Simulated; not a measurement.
Method: DFT PBE, scalar-relativistic, plane waves, PAW. Several structures of SiC₄ were relaxed, and the powder pattern of one of them was computed from 10° to 70° in 2θ (λ = 1.5406 Å; lines under 1 % are left out).

Cu Kα1 powder pattern (kinematic, no thermal factors).
```
2θ (°)  relative intensity
 23.25                   2
 23.51                  34
 24.82                 100
 27.12                  17
 38.03                   2
 38.60                  14
 40.51                   1
 42.92                   6
 45.14                   4
 45.51                   4
 45.95                   3
 47.52                   5
 48.09                   1
 49.26                   6
 50.90                   9
 53.35                   5
 54.34                   6
 55.21                   5
 55.92                   8
 58.72                   1
 58.93                   2
 61.43                   7
 63.99                   4
 64.05                   2
 68.72                   1
 69.56                   3
```

Question: Which structure gives it?
1. Space group P1 (No. 1), triclinic, a = 3.439 Å, b = 4.430 Å, c = 6.320 Å, α = 86.0°, β = 77.1°, γ = 68.6°. Si on its first site has 4 C at 1.87–2.01 Å and 1 C at 2.31 Å; Si on its second site has 4 C at 1.87–2.07 Å; around C on its first site lie 2 C at 1.48–1.56 Å, 1 Si at 1.94 Å and 1 Si at 2.07 Å; 7 more sites not described.
2. Space group C2/m (No. 12), monoclinic, a = 4.831 Å, b = 7.170 Å, c = 4.150 Å, β = 112.9°. Si is surrounded by 4 C at 1.96 Å and 2 C at 2.41 Å; around C on its first site lie 2 C at 1.37–1.41 Å and 1 Si at 1.96 Å; C on its second site has 2 C at 1.41–1.42 Å, 1 Si at 1.96 Å, 1 C at 2.30 Å and 1 Si at 2.41 Å.
3. Space group P4mm (No. 99), tetragonal, a = 3.547 Å, c = 5.624 Å. Around Si lie 4 C at 2.05 Å; around C lie 3 C at 1.45–1.48 Å and 1 Si at 2.05 Å.

Answer: 2. Its strongest line, at 2θ = 24.82°, has d = λ/(2 sin θ) = 3.585 Å and is the (0 2 0) reflection of the conventional C2/m cell with a = 4.831 Å, b = 7.170 Å, c = 4.150 Å, β = 112.9°. The others have their strongest lines at 34.8° (1); 15.7° (3).

The cells needn't be stable.
